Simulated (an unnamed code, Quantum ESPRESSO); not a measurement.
# tetragonal CuI, 1 layer: capacitance across a vacuum gap, part 2 of 4

Aim: potential against charge for tetragonal CuI, 1 layer facing a metal electrode, and the capacitance that follows.

Quantum ESPRESSO 7.5; plane-wave DFT, PBEsol, GBRV ultrasoft pseudopotentials; geometry by the unnamed code with PAW datasets.

So far: The starting structure; Relaxation with the unnamed code.

## Step 3: SCF with pw.x: charge -0.0529 e a cell

ESM with bc3 puts vacuum below and a metal electrode at the cell's upper end, z = c/2, which holds the counter charge and sets the zero of potential. tot_charge counts missing electrons, so a negative value adds electrons. The energies and forces that the log prints for charged cells are not used here.

Level of this step: plane-wave DFT, PBEsol, GBRV ultrasoft pseudopotentials (Quantum ESPRESSO 7.5).

Contents of q0.in:

```
&control
  prefix = 'q0'
  outdir = './out'
  pseudo_dir = './pseudo'
  calculation = 'scf'
  tprnfor = .true.
/
&system
  ibrav = 0
  nat = 4
  ntyp = 2
  ecutwfc = 40
  ecutrho = 200
  occupations = 'smearing'
  smearing = 'fd'
  degauss = 0.004
  assume_isolated = 'esm'
  esm_bc = 'bc3'
  tot_charge = -0.0529
/
&electrons
  conv_thr = 1e-08
  mixing_beta = 0.4
  electron_maxstep = 120
  mixing_mode = 'local-TF'
/
ATOMIC_SPECIES
  I   126.9045  i_pbesol_v1.uspp.F.UPF
  Cu  63.5460  cu_pbesol_v1.2.uspp.F.UPF
CELL_PARAMETERS angstrom
  4.12630216690341 0.00000000000000 -0.00000000000000
  0.00000000000000 4.12630216690341 0.00000000000000
  -0.00000000000000 0.00000000000000 19.37498800000000
ATOMIC_POSITIONS crystal
  I   0.500000000000 -0.000000000000 -0.035899492894
  Cu  -0.000000000000 0.000000000000 0.051612940963
  Cu  0.500000000000 0.500000000000 0.051612940963
  I   -0.000000000000 0.500000000000 0.139125363279
K_POINTS automatic
  16 16 1 0 0 0
```

On the command line:

```sh
$ OMP_NUM_THREADS=1 mpirun -n 4 pw.x -nk 4 -in q0.in > q0.out
```

Output:

```text
Program PWSCF v.7.5 starts
[citation notice left out]

     Parallel version (MPI & OpenMP), running on       4 processor cores
     Number of MPI processes:                 4
     Threads/MPI process:                     1

     MPI processes distributed on     1 nodes
[...]
Current dimensions of program PWSCF are:
     Max number of different atomic species (ntypx) = 10
     Max number of k-points (npk) =  40000
     Max angular momentum in pseudopotentials (lmaxx) =  4
     Message from routine setup:
     using ibrav=0 with symmetry is DISCOURAGED, use correct ibrav instead

     K-points division:     npool     =       4
     Subspace diagonalization in iterative solution of the eigenvalue problem:
     a serial algorithm will be used

     G-vector sticks info
     --------------------
     sticks:   dense  smooth     PW     G-vecs:    dense   smooth      PW
     Sum         973     777    233               106449    76131   12345

     Using Slab Decomposition

     bravais-lattice index     =            0
     lattice parameter (alat)  =       7.7976  a.u.
     unit-cell volume          =    2226.1791 (a.u.)^3
     number of atoms/cell      =            4
     number of atomic types    =            2
     number of electrons       =        52.05
     number of Kohn-Sham states=           31
     kinetic-energy cutoff     =      40.0000  Ry
     charge density cutoff     =     200.0000  Ry
     scf convergence threshold =      1.0E-08
     mixing beta               =       0.4000
     number of iterations used =            8  local-TF  mixing
     Exchange-correlation= SLA  PW   PSX  PSC
                           (   1   4  10   8   0   0   0)

     Effective Screening Medium Method
     =================================
     Boundary Conditions: Vacuum-Slab-Metal
     total charge in unit cell        =  -0.0529
     grid points for fit at edges     =        4

     celldm(1)=   7.797581  celldm(2)=   0.000000  celldm(3)=   0.000000
     celldm(4)=   0.000000  celldm(5)=   0.000000  celldm(6)=   0.000000

     crystal axes: (cart. coord. in units of alat)
               a(1) = (   1.000000   0.000000  -0.000000 )
               a(2) = (   0.000000   1.000000   0.000000 )
               a(3) = (  -0.000000   0.000000   4.695485 )

     reciprocal axes: (cart. coord. in units 2 pi/alat)
               b(1) = (  1.000000 -0.000000  0.000000 )
               b(2) = ( -0.000000  1.000000 -0.000000 )
               b(3) = (  0.000000 -0.000000  0.212971 )

     PseudoPot. # 1 for I  read from file:
     ./pseudo/i_pbesol_v1.uspp.F.UPF
     Pseudo is Ultrasoft + core correction, Zval =  7.0
     Generated by new atomic code, or converted to UPF format
     Using radial grid of  893 points,  6 beta functions with:
                l(1) =   0
                l(2) =   0
                l(3) =   1
                l(4) =   1
                l(5) =   2
                l(6) =   2
     Q(r) pseudized with  8 coefficients,  rinner =    1.500   1.500   1.500
                                                       1.500   1.500

     PseudoPot. # 2 for Cu read from file:
     ./pseudo/cu_pbesol_v1.2.uspp.F.UPF
     Pseudo is Ultrasoft + core correction, Zval = 19.0
     Generated by new atomic code, or converted to UPF format
     Using radial grid of  867 points,  6 beta functions with:
                l(1) =   0
                l(2) =   0
                l(3) =   1
                l(4) =   1
                l(5) =   2
                l(6) =   2
     Q(r) pseudized with  8 coefficients,  rinner =    1.150   1.150   1.150
                                                       1.150   1.150

     atomic species   valence    mass     pseudopotential
     I                 7.00   126.90450     I ( 1.00)
     Cu               19.00    63.54600     Cu( 1.00)

      8 Sym. Ops. (no inversion) found ( 4 have fractional translation)

   Cartesian axes

     site n.     atom                  positions (alat units)
         1        I      tau(   1) = (   0.5000000   0.0000000  -0.1685655  )
         2        Cu     tau(   2) = (   0.0000000   0.0000000   0.2423478  )
         3        Cu     tau(   3) = (   0.5000000   0.5000000   0.2423478  )
         4        I      tau(   4) = (   0.0000000   0.5000000   0.6532610  )

     number of k points=    45  Fermi-Dirac smearing, width (Ry)=  0.0040
                       cart. coord. in units 2pi/alat
        k(    1) = (   0.0000000   0.0000000   0.0000000), wk =   0.0078125
        k(    2) = (   0.0000000   0.0625000   0.0000000), wk =   0.0312500
        k(    3) = (   0.0000000   0.1250000   0.0000000), wk =   0.0312500
        k(    4) = (   0.0000000   0.1875000   0.0000000), wk =   0.0312500
        k(    5) = (   0.0000000   0.2500000   0.0000000), wk =   0.0312500
        k(    6) = (   0.0000000   0.3125000   0.0000000), wk =   0.0312500
        k(    7) = (   0.0000000   0.3750000   0.0000000), wk =   0.0312500
        k(    8) = (   0.0000000   0.4375000   0.0000000), wk =   0.0312500
        k(    9) = (   0.0000000  -0.5000000   0.0000000), wk =   0.0156250
        k(   10) = (   0.0625000   0.0625000   0.0000000), wk =   0.0312500
[...]
k(   45) = (  -0.5000000  -0.5000000   0.0000000), wk =   0.0078125

     Dense  grid:   106449 G-vectors     FFT dimensions: (  36,  36, 180)

     Smooth grid:    76131 G-vectors     FFT dimensions: (  32,  32, 150)

     Check: negative core charge=   -0.000002

     Initial potential from superposition of free atoms

     starting charge      49.9998, renormalised to      52.0529

     negative rho (up, down):  2.001E-04 0.000E+00
     Starting wfcs are   34 randomized atomic wfcs

     Self-consistent Calculation

     iteration #  1     ecut=    40.00 Ry     beta= 0.40
     Davidson diagonalization with overlap
     ethr =  1.00E-02,  avg # of iterations =  4.3

     negative rho (up, down):  6.381E-06 0.000E+00

     total energy              =    -937.02928736 Ry
     estimated scf accuracy    <       0.86518312 Ry

     iteration #  2     ecut=    40.00 Ry     beta= 0.40
[...]
negative rho (up, down):  1.223E-05 0.000E+00

[...]
total energy              =    -937.09896497 Ry
     estimated scf accuracy    <       0.31422450 Ry

[...]
c_bands:  1 eigenvalues not converged
     c_bands:  2 eigenvalues not converged
     c_bands:  1 eigenvalues not converged
     c_bands:  2 eigenvalues not converged
     c_bands:  1 eigenvalues not converged
     c_bands:  3 eigenvalues not converged
     c_bands:  3 eigenvalues not converged
     c_bands:  3 eigenvalues not converged
[...]
total energy              =    -937.31034379 Ry
     estimated scf accuracy    <       0.00024858 Ry

     iteration # 12     ecut=    40.00 Ry     beta= 0.40
[...]
c_bands:  1 eigenvalues not converged
     c_bands:  1 eigenvalues not converged
     c_bands:  1 eigenvalues not converged
     c_bands:  1 eigenvalues not converged
     c_bands:  1 eigenvalues not converged
     c_bands:  1 eigenvalues not converged
     c_bands:  3 eigenvalues not converged
     c_bands:  3 eigenvalues not converged
     c_bands:  2 eigenvalues not converged
[...]
total energy              =    -937.31003037 Ry
     estimated scf accuracy    <       0.00284842 Ry

     iteration # 13     ecut=    40.00 Ry     beta= 0.40
[...]
c_bands:  1 eigenvalues not converged
     c_bands:  1 eigenvalues not converged
     c_bands:  3 eigenvalues not converged
     c_bands:  3 eigenvalues not converged
[...]
negative rho (up, down):  4.232E-08 0.000E+00

[...]
total energy              =    -937.31123420 Ry
     estimated scf accuracy    <       0.00140296 Ry

     iteration # 14     ecut=    40.00 Ry     beta= 0.40
[...]
c_bands:  1 eigenvalues not converged
     c_bands:  1 eigenvalues not converged
     c_bands:  1 eigenvalues not converged
     c_bands:  3 eigenvalues not converged
[...]
negative rho (up, down):  1.089E-04 0.000E+00

[...]
total energy              =    -937.31042717 Ry
     estimated scf accuracy    <       0.00172637 Ry

[...]
iteration # 22     ecut=    40.00 Ry     beta= 0.40
[...]
negative rho (up, down):  3.830E-05 0.000E+00

[...]
total energy              =    -937.31030422 Ry
     estimated scf accuracy    <       0.00000752 Ry

     iteration # 23     ecut=    40.00 Ry     beta= 0.40
[...]
negative rho (up, down):  3.844E-05 0.000E+00

[...]
total energy              =    -937.31028624 Ry
     estimated scf accuracy    <       0.00000031 Ry

     iteration # 24     ecut=    40.00 Ry     beta= 0.40
[...]
c_bands:  1 eigenvalues not converged
     c_bands:  1 eigenvalues not converged
     c_bands:  1 eigenvalues not converged
[...]
negative rho (up, down):  2.705E-05 0.000E+00

[...]
total energy              =    -937.31021919 Ry
     estimated scf accuracy    <       0.00000126 Ry

     iteration # 25     ecut=    40.00 Ry     beta= 0.40
[...]
negative rho (up, down):  2.809E-05 0.000E+00

[...]
total energy              =    -937.31018708 Ry
     estimated scf accuracy    <       0.00000025 Ry

     iteration # 26     ecut=    40.00 Ry     beta= 0.40
[...]
negative rho (up, down):  3.192E-05 0.000E+00

[...]
total energy              =    -937.31015783 Ry
     estimated scf accuracy    <       0.00000005 Ry

     iteration # 27     ecut=    40.00 Ry     beta= 0.40
[...]
c_bands:  1 eigenvalues not converged
[...]
negative rho (up, down):  3.162E-05 0.000E+00

[...]
total energy              =    -937.31015657 Ry
     estimated scf accuracy    <       0.00000011 Ry

     iteration # 28     ecut=    40.00 Ry     beta= 0.40
[...]
negative rho (up, down):  3.119E-05 0.000E+00

[...]
total energy              =    -937.31015020 Ry
     estimated scf accuracy    <       0.00000003 Ry

     iteration # 29     ecut=    40.00 Ry     beta= 0.40
[...]
negative rho (up, down):  3.202E-05 0.000E+00

[...]
End of self-consistent calculation

          k = 0.0000 0.0000 0.0000 (  9481 PWs)   bands (ev):

  -112.8575-112.8562 -70.4486 -70.4486 -70.4373 -70.4373 -70.4318 -70.4298
   -15.4612 -15.0017  -7.1121  -5.7229  -5.2403  -5.2403  -4.8370  -4.8370
    -4.2302  -3.5632  -3.4694  -3.1194  -2.9737  -2.9737  -2.8102  -2.7938
    -1.8524  -1.8524   0.0815   0.7696   1.3471   1.5225   2.3654

          k = 0.0000 0.0625 0.0000 (  9471 PWs)   bands (ev):

  -112.8575-112.8562 -70.4485 -70.4485 -70.4374 -70.4374 -70.4318 -70.4299
   -15.4483 -14.9961  -7.0970  -5.7283  -5.2811  -5.2348  -4.9095  -4.8389
    -4.2198  -3.5661  -3.4679  -3.1292  -3.0640  -2.9996  -2.7683  -2.7548
    -1.9328  -1.8551   0.1706   0.8092   1.3815   1.6621   2.3762

          k = 0.0000 0.1250 0.0000 (  9481 PWs)   bands (ev):

  -112.8574-112.8562 -70.4482 -70.4482 -70.4377 -70.4377 -70.4317 -70.4299
   -15.4110 -14.9806  -7.0553  -5.7616  -5.3931  -5.2187  -5.0912  -4.8448
    -4.1889  -3.5746  -3.4766  -3.1983  -3.1584  -3.0586  -2.7101  -2.6857
    -2.1113  -1.8635   0.3770   0.9197   1.3668   2.1088   2.3842

          k = 0.0000 0.1875 0.0000 (  9492 PWs)   bands (ev):

  -112.8574-112.8563 -70.4478 -70.4478 -70.4382 -70.4381 -70.4316 -70.4300
   -15.3524 -14.9586  -6.9989  -5.8834  -5.5447  -5.2732  -5.1934  -4.8556
    -4.1380  -3.5879  -3.5192  -3.2880  -3.2061  -3.1342  -2.6356  -2.6319
    -2.2935  -1.8794   0.6151   1.0642   1.3057   2.3473   2.6414

          k = 0.0000 0.2500 0.0000 (  9488 PWs)   bands (ev):

  -112.8573-112.8564 -70.4472 -70.4472 -70.4388 -70.4387 -70.4315 -70.4301
   -15.2780 -14.9355  -6.9502  -6.1308  -5.6882  -5.3591  -5.1609  -4.8719
    -4.0683  -3.6041  -3.5802  -3.3375  -3.2690  -3.2218  -2.5953  -2.5491
    -2.4343  -1.9053   0.8326   1.0743   1.3771   2.3795   3.0025

          k = 0.0000 0.3125 0.0000 (  9512 PWs)   bands (ev):

  -112.8572-112.8565 -70.4466 -70.4465 -70.4395 -70.4394 -70.4313 -70.4303
   -15.1952 -14.9180  -6.9358  -6.4218  -5.7676  -5.3882  -5.1234  -4.8943
    -3.9819  -3.6304  -3.6140  -3.3828  -3.3414  -3.3199  -2.5796  -2.5264
    -2.4531  -1.9438   0.8872   1.0922   1.6125   2.4969   3.2659

[...]
the Fermi energy is     0.2557 ev

!    total energy              =    -937.31014197 Ry
     estimated scf accuracy    <          5.2E-09 Ry
     smearing contrib. (-TS)   =      -0.00021768 Ry
     internal energy E=F+TS    =    -937.30992429 Ry

     The total energy is F=E-TS. E is the sum of the following terms:
     one-electron contribution =  -17912.45621281 Ry
     hartree contribution      =    8958.78324723 Ry
     xc contribution           =    -172.67675245 Ry
     ewald contribution        =    8189.03979374 Ry

     convergence has been achieved in  29 iterations

     negative rho (up, down):  3.202E-05 0.000E+00

     Forces acting on atoms (cartesian axes, Ry/au):

     atom    1 type  1   force =     0.00000000    0.00000000    0.01655656
     atom    2 type  2   force =     0.00000000    0.00000000   -0.00138934
     atom    3 type  2   force =     0.00000000    0.00000000   -0.00138934
     atom    4 type  1   force =     0.00000000    0.00000000   -0.01363734

     Total force =     0.021540     Total SCF correction =     0.000147

[...]
=------------------------------------------------------------------------------=
   JOB DONE.
=------------------------------------------------------------------------------=
[...]
```

The run finished, but its numbers are not taken as the system's. The fault: added electrons spill across the gap towards the electrode.

## Step 4: Ground state: charge -0.0265 e

The charge is stepped; where the run before has converged, its density is the start.

q1.in is the input of step 3 with these lines changed:

```diff
@@ -1,3 +1,3 @@
 &control
-  prefix = 'q0'
+  prefix = 'q1'
   outdir = './out'
@@ -18,3 +18,3 @@
   esm_bc = 'bc3'
-  tot_charge = -0.0529
+  tot_charge = -0.0265
 /
@@ -25,2 +25,3 @@
   mixing_mode = 'local-TF'
+  startingpot = 'file'
 /
```

On the command line:

```sh
$ cp -r out/q0.save out/q1.save
$ OMP_NUM_THREADS=1 mpirun -n 4 pw.x -nk 4 -in q1.in > q1.out
```

Output:

```text
[banner, memory and clock lines left out]
Program PWSCF v.7.5 starts
[...]
Message from routine setup:
[...]
number of electrons       =        52.03
     number of Kohn-Sham states=           31
     kinetic-energy cutoff     =      40.0000  Ry
     charge density cutoff     =     200.0000  Ry
[...]
number of k points=    45  Fermi-Dirac smearing, width (Ry)=  0.0040
[...]
Dense  grid:   106449 G-vectors     FFT dimensions: (  36,  36, 180)
[...]
The initial density is read from file :
[...]
negative rho (up, down):  3.200E-05 0.000E+00
     Starting wfcs are   34 randomized atomic wfcs
[...]
negative rho (up, down):  1.187E-05 0.000E+00
[...]
estimated scf accuracy    <       0.01868857 Ry
[...]
negative rho (up, down):  3.593E-06 0.000E+00
[...]
estimated scf accuracy    <       0.01009384 Ry
[...]
negative rho (up, down):  3.760E-06 0.000E+00
[...]
estimated scf accuracy    <       0.00367110 Ry
[...]
negative rho (up, down):  5.866E-07 0.000E+00
[...]
estimated scf accuracy    <       0.00045914 Ry
[...]
negative rho (up, down):  3.135E-07 0.000E+00
[...]
estimated scf accuracy    <       0.00047509 Ry
[...]
negative rho (up, down):  1.955E-07 0.000E+00
[...]
estimated scf accuracy    <       0.00041103 Ry
[...]
negative rho (up, down):  1.888E-07 0.000E+00
[...]
estimated scf accuracy    <       0.00012529 Ry
[...]
negative rho (up, down):  1.364E-04 0.000E+00
[...]
estimated scf accuracy    <       0.00003773 Ry
[...]
negative rho (up, down):  2.385E-06 0.000E+00
[...]
estimated scf accuracy    <       0.00004202 Ry
[...]
negative rho (up, down):  1.397E-04 0.000E+00
[...]
estimated scf accuracy    <       0.00001111 Ry
[...]
negative rho (up, down):  8.704E-05 0.000E+00
[...]
estimated scf accuracy    <       0.00001939 Ry
[...]
negative rho (up, down):  3.022E-05 0.000E+00
[...]
estimated scf accuracy    <       0.00001133 Ry
[...]
negative rho (up, down):  7.077E-05 0.000E+00
[...]
estimated scf accuracy    <       0.00000137 Ry
[...]
negative rho (up, down):  6.664E-05 0.000E+00
[...]
estimated scf accuracy    <       0.00000053 Ry
[...]
negative rho (up, down):  6.836E-05 0.000E+00
[...]
estimated scf accuracy    <       0.00000020 Ry
[...]
negative rho (up, down):  7.262E-05 0.000E+00
[...]
estimated scf accuracy    <       0.00000015 Ry
[...]
negative rho (up, down):  8.982E-05 0.000E+00
[...]
estimated scf accuracy    <       0.00000007 Ry
[...]
negative rho (up, down):  1.002E-04 0.000E+00
[...]
the Fermi energy is    -1.1103 ev
!    total energy              =    -937.30730744 Ry
     estimated scf accuracy    <          8.4E-09 Ry
     smearing contrib. (-TS)   =      -0.00016569 Ry
     internal energy E=F+TS    =    -937.30714175 Ry
[...]
one-electron contribution =  -17907.28059451 Ry
     hartree contribution      =    8953.60385925 Ry
     xc contribution           =    -172.67020023 Ry
     ewald contribution        =    8189.03979374 Ry
     convergence has been achieved in  18 iterations
     negative rho (up, down):  1.002E-04 0.000E+00
[...]
Total force =     0.022747     Total SCF correction =     0.000422
[...]
```

This step gave:

| Property | Result |
| --- | --- |
| Fermi energy | -1.110 eV |
| vacuum line at the lower end of the cell, over the Fermi level | 2.771 eV |
| slope of the potential above | -0.2815 eV/Å |
| vacuum line at the upper end of the cell, over the Fermi level | 1.110 eV |

(Continued in part 3 of 4.)

[Logs are printed without paths, hosts, clocks, repeated set-up lines and the standing remarks that a program may print on its own settings, such as how far it seeks lower states.]

[Hosts, paths, dates, database ids (printed as entryN), source tags and the programs' standing remarks are cut or masked in the printed files.]

[Maps of the electrostatic potential energy from the unnamed code leave out the sawtooth potential of an applied field or a dipole correction, so their vacuum need not be flat; planar profiles and work functions include it.]
